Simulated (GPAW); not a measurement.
Crystal: VSe.

```xyz
2
Lattice="3.3195 0.0000 0.0000 0.0000 3.3195 0.0000 0.0000 0.0000 3.3195" Properties=species:S:1:pos:R:3 pbc="T T T"
V     0.0000    0.0000    0.0000
Se    1.6598    1.6598    1.6598
```

The cell comes from a database or a generator and needn't be the stable form of this composition.

Base run:

```yaml
Program: GPAW 26.7.0
Functional: PBE
Potentials_or_basis: GPAW PAW data sets (gpaw-data 1.2.1)
Cutoff: 600 eV
Basis: pw
k_mesh: 6 × 6 × 6
Occupations: gaussian, width 0.05 eV
Spin: no spin polarisation
Hubbard_terms: V d U = 4 eV
```

Its results: band gap on the k mesh none (metal or under the smearing width); pressure -7.6 GPa.

Problem. The run is repeated on the same cell with these changes: spin from no spin polarisation to collinear spin, ferromagnetic start; hubbard terms from V d U = 4 eV to V d U = 1.5 eV. What comes out?

Solution. Band gap on the k mesh none (metal or under the smearing width); pressure -3.0 GPa; net moment 2.97 μB per cell; site moments V +2.65; Se -0.21 μB.

Several settings changed at once, so the effect can't be laid on one alone.

Caveats: U without spin polarisation on a metal has little footing (some runs).

Cost: of two timed runs behind this (inputs of 2 atoms), the shorter took 15 s of wall time and the longer 23 s, on one thread of Intel Xeon at 2.7 GHz. The hosts were shared with other jobs.
